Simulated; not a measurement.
# Levels of theory for GaBSb2 (ordering on zincblende)

All numbers come from an electronic-structure code. (Calculated; non-magnetic; the phase may be known or hypothetical.)

GaBSb2, ordered on the zincblende lattice (R3m) with 4 atoms a cell, relaxed with r2SCAN. The symmetry is R3m (No. 160, trigonal); conventional cell a = 4.021 Å, c = 19.983 Å, 23.32 Å³ an atom. Around B lie 4 Sb at 2.28–2.42 Å; around Ga lie 4 Sb at 2.55–2.63 Å; around Sb lie 3 B at 2.42 Å and 1 Ga at 2.63 Å; around Sb lie 1 B at 2.28 Å and 3 Ga at 2.55 Å.

Band edges at fixed r2SCAN geometry:
```json
{"level": "PBE", "k mesh": "8×8×8", "gap (eV)": "none (overlap 0.17)", "kind": "–", "edges": "–", "least direct gap (eV)": "–", "rough cost": "30 core-seconds"}
{"level": "PBE+SOC", "k mesh": "8×8×8", "gap (eV)": "0", "kind": "–", "edges": "–", "least direct gap (eV)": "–", "rough cost": "2.3 core-minutes"}
{"level": "r2SCAN", "k mesh": "8×8×8", "gap (eV)": "none (overlap 0.07)", "kind": "–", "edges": "–", "least direct gap (eV)": "–", "rough cost": "50 core-seconds"}
```
All runs use a smearing of 0.02 eV.
Wave cutoffs: 420 eV, 500 eV (r2SCAN).
Costs come from shared machines and give only the order; PBE's includes the band path. The runs had 2 threads of Arm Neoverse V1, on a shared host.

With r2SCAN the bands overlap by 0.07 eV (counted from 1, band 23 peaks at Γ and band 24 bottoms out at Γ–T (0.25 of the way from Γ)): no gap. With PBE+SOC the valence top at Γ and the conduction bottom at Γ–T (0.75 of the way from Γ) reach the same energy, so the least gap is zero; the least direct gap is 0.09 eV.

No level opens a gap, but no hybrid is among them, and semilocal functionals can close a real gap.

Only the levels marked +SOC include spin-orbit coupling.

Where bands overlap the cell is a metal at that level, and these k meshes limit energies, forces and stress. Overlaps of a few tenths of an eV in semilocal functionals can be an artefact that a hybrid or GW lifts.
